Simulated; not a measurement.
**CuO: equation of state with PBE**

The system is CuO.

```
CELL_PARAMETERS angstrom
3.28802 0.00000 0.00000
-1.64401 2.84751 0.00000
0.00000 0.00000 5.38502
ATOMIC_POSITIONS crystal
Cu 0.66667 0.33333 0.00000
Cu 0.33333 0.66667 0.50000
O 0.66667 0.33333 0.62520
O 0.33333 0.66667 0.12520
```

Measurements of this composition are mostly on another form, of space group No. 15.

```json
{
 "Program": "unnamed code",
 "Task": "equation of state",
 "Functional": "PBE",
 "Potentials or basis": "built-in PAW",
 "Cutoff": "420 eV",
 "Density cutoff": "1680 eV",
 "k mesh": "9 × 9 × 5",
 "Occupations": "fermi-dirac, width 0.05 eV",
 "Spin": "no spin polarisation"
}
```

```yaml
Equilibrium_volume: "11.62 Å³/atom (rough: see the caveat)"
Bulk_modulus_at_fixed_shape_and_positions: 136 GPa (rough)
```

Energy against volume, from the lowest point:
```
volume (Å³/atom)  energy (meV/atom)
          11.848               0.00
          12.100               5.94
          12.352              15.57
          12.605              28.40
          12.857              44.13
          13.109              62.43
          13.361              82.92
```

All runs of the series together: 21 s on 2 threads of Arm Neoverse V1, with other jobs on the host.

Caveat: the minimum lies near or beyond the end of the volumes run; the cell was scaled at fixed shape and fractional positions, which overstates the stiffness of a crystal with free parameters, most of all of layers and chains; the run has no spin polarisation.
